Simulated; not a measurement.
The calculation used DFT PBE, scalar-relativistic, plane waves, PAW. Settings: cutoff 420 eV, Γ-centred meshes spaced at most about 0.3 Å⁻¹, and about 0.25 Å⁻¹ or finer for metals (2π included), Gaussian smearing. No spin polarisation.

Temperature and zero-point effects are left out.

Two forms of CoSiGe3 were relaxed alike.

A.

```cif
data_structure
_symmetry_space_group_name_H-M 'P6/mmm'
_symmetry_Int_Tables_number 191
_cell_length_a 5.3317
_cell_length_b 5.3317
_cell_length_c 4.2790
_cell_angle_alpha 90.000
_cell_angle_beta 90.000
_cell_angle_gamma 120.000
_cell_volume 105.34
loop_
_atom_site_label
_atom_site_type_symbol
_atom_site_symmetry_multiplicity
_atom_site_Wyckoff_symbol
_atom_site_fract_x
_atom_site_fract_y
_atom_site_fract_z
_atom_site_occupancy
Co1 Co 1 a 0.00000 0.00000 0.00000 1
Si1 Si 1 b 0.00000 0.00000 0.50000 1
Ge1 Ge 3 f 0.50000 0.00000 0.00000 1
```

B.

```cif
data_structure
_symmetry_space_group_name_H-M 'Pm-3m'
_symmetry_Int_Tables_number 221
_cell_length_a 4.5469
_cell_length_b 4.5469
_cell_length_c 4.5469
_cell_angle_alpha 90.000
_cell_angle_beta 90.000
_cell_angle_gamma 90.000
_cell_volume 94.00
loop_
_atom_site_label
_atom_site_type_symbol
_atom_site_symmetry_multiplicity
_atom_site_Wyckoff_symbol
_atom_site_fract_x
_atom_site_fract_y
_atom_site_fract_z
_atom_site_occupancy
Co1 Co 1 b 0.50000 0.50000 0.50000 1
Si1 Si 1 a 0.00000 0.00000 0.00000 1
Ge1 Ge 3 c 0.50000 0.50000 0.00000 1
```

**Question.** Which is lower in energy, and by how much?

**Answer.** B is lower, by 123 meV/atom. A has space group P6/mmm (No. 191), 21.1 Å³/atom and no gap on its mesh; B has the cubic perovskite type, space group Pm-3m (No. 221), 18.8 Å³/atom and no gap. Counting Ge or Si atoms around Co (for each partner element, those within 1.25 times its shortest distance or 1.15 times the sum of covalent radii, where it is the nearest in units of that sum or under 1.3; a plus sign parts groups by distance over the sum of covalent radii), A has Co 2+6 and B has Co 6. The denser one is the lower, and pressure would at first widen the difference. Even the lower one lies +0.43 eV/atom against the reference forms of the elements (uncorrected), so neither is stable at this level. Both come from invented guesses.

Cells relaxed within their symmetry can be saddle points.
